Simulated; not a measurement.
**What a trial cell of Bi2S3 relaxes into**

The calculation used DFT PBE, scalar-relativistic, plane waves, PAW.

Bi2S3 was placed on the sites of a reported Mg3P2 cell (Pn-3m, No. 224), with Bi in place of P, S in place of Mg, at a guessed volume.

The final relaxation ran on this input, with the default PAW datasets:

```yaml
crystal:
  lattice:
    - [6.6610932006, 0.0, 0.0]
    - [0.0, 6.6610932006, 0.0]
    - [0.0, 0.0, 6.6610932006]
  atoms:
    - { symbol: Bi, position: [0.25, 0.25, 0.25] }
    - { symbol: Bi, position: [0.25, 0.75, 0.75] }
    - { symbol: Bi, position: [0.75, 0.75, 0.25] }
    - { symbol: Bi, position: [0.75, 0.25, 0.75] }
    - { symbol: S, position: [0.0, 0.5, 0.5] }
    - { symbol: S, position: [0.0, 0.5, 0.0] }
    - { symbol: S, position: [0.5, 0.0, 0.5] }
    - { symbol: S, position: [0.0, 0.0, 0.5] }
    - { symbol: S, position: [0.5, 0.0, 0.0] }
    - { symbol: S, position: [0.5, 0.5, 0.0] }
basis:
  ecutwfc: 420
kpoints:
  mp_grid: { grid: [6, 6, 6] }
hamiltonian:
  xc: pbe
scf:
  occupations: { method: gaussian, width: 0.1 }
output:
  forces: true
  stress: true
  eigenvalues: true
relax:
  adjacent_minimum: "off"
  f_tol: 0.01
  max_steps: 80
  cell: { stress_tol: 0.05 }
```

Launched as:

```bash
dft run input.yaml --threads 1 --pin off --max-ram 2560MiB --backend cpu --events-out ev --progress --plain --runs-dir out
```

Time: 45 s on 1 thread of Arm Neoverse V2, with other jobs on the host, peak memory 0.62 GiB.

End of the output:

```
SCF converged after 5 iterations
Free energy (F): -54998.880814 eV
Harris-Foulkes:  -54998.880814 eV  (|F-HF|=8.00e-11)
Internal energy: -54998.864529 eV  (E = F + TS)
E sigma→0 (E₀):  -54998.872672 eV
Entropy (-TS):   -0.016285 eV (-1.628 meV/atom)
Fermi energy:    6.251847 eV
--- Per-component energies (eV) ---
  E_band       = -621.418154
  E_kinetic    = 1835.764761
  E_local      = -7901.844742  (includes V_loc(G=0)·N_el)
  E_nonlocal   = 2420.596324
  E_hartree    = 2647.201118
  E_xc         = -1186.282938
  E_vxc        = -1098.141662  (∫ρ·V_xc dr)
  E_paw        = -46251.608355  (= ΣΔE_a)
  E_vpaw       = -1172.192776  (= ΣTr[D̂ρ^β])
  E_aug_tail   = -0.001745  (compensation charges beyond the density's cutoff)
  E_ewald      = -6562.688952
  E_smearing   = -0.016285  (= −TS)
  E_closure    = 0.000000  (closes the sum)
  Σ components = -54998.880814   (vs F -54998.880814, Δ=0.00e0)
--- Forces (eV/Å), atoms counted from 1 ---
  atom   1  Bi     0.00000000     0.00000000     0.00000000
  atom   2  Bi     0.00000000     0.00000000     0.00000000
  atom   3  Bi     0.00000000     0.00000000     0.00000000
  atom   4  Bi     0.00000000     0.00000000     0.00000000
  atom   5  S      0.00000000     0.00000000     0.00000000
  atom   6  S      0.00000000     0.00000000     0.00000000
  atom   7  S      0.00000000     0.00000000     0.00000000
  atom   8  S      0.00000000     0.00000000     0.00000000
  atom   9  S      0.00000000     0.00000000     0.00000000
  atom  10  S      0.00000000     0.00000000     0.00000000
  max |Σ_I F_I| component: 4.63e-18 eV/Å
--- Stress (GPa, compression-positive) ---
       -0.018512       0.000000       0.000000
        0.000000      -0.018512       0.000000
        0.000000       0.000000      -0.018512
  P = ⅓ Tr σ = -0.0185 GPa (-0.185 kbar)
--- Relaxed structure (1 steps of the walk, 1 accepted, 1 SCFs on fresh bases) ---
  F+E_penalty+E_count = -54998.88081409 eV   max|allowed force component| = 4.626e-18 eV/Å   (the final SCF, on the basis selected at the relaxed cell)
  cell:  # Å, volume = 295.5538 Å³
    - [6.661093, 0.0, 0.0]
    - [0.0, 6.661093, 0.0]
    - [0.0, 0.0, 6.661093]
  atoms:
    - { symbol: Bi, position: [0.25, 0.25, 0.25] }
    - { symbol: Bi, position: [0.25, 0.75, 0.75] }
    - { symbol: Bi, position: [0.75, 0.75, 0.25] }
    - { symbol: Bi, position: [0.75, 0.25, 0.75] }
    - { symbol: S, position: [0.0, 0.5, 0.5] }
    - { symbol: S, position: [0.0, 0.5, 0.0] }
    - { symbol: S, position: [0.5, 0.0, 0.5] }
    - { symbol: S, position: [0.0, 0.0, 0.5] }
    - { symbol: S, position: [0.5, 0.0, 0.0] }
    - { symbol: S, position: [0.5, 0.5, 0.0] }
```

Absolute energies hang on the potentials; compare differences alone.

The result has space group Pn-3m (No. 224). Bi is coordinated by 6 S at 2.88 Å; S is coordinated by 4 Bi at 2.88 Å and 4 S at 3.33 Å.

Against the elements it lies at -0.03 eV/atom. Formation energies are uncorrected and refer to the elements' standard structures at the same level.

The k mesh leaves about 4 meV/atom of noise in metals. Spin–orbit coupling is left out.

Symmetry constrained the relaxation, so the result can be a saddle point.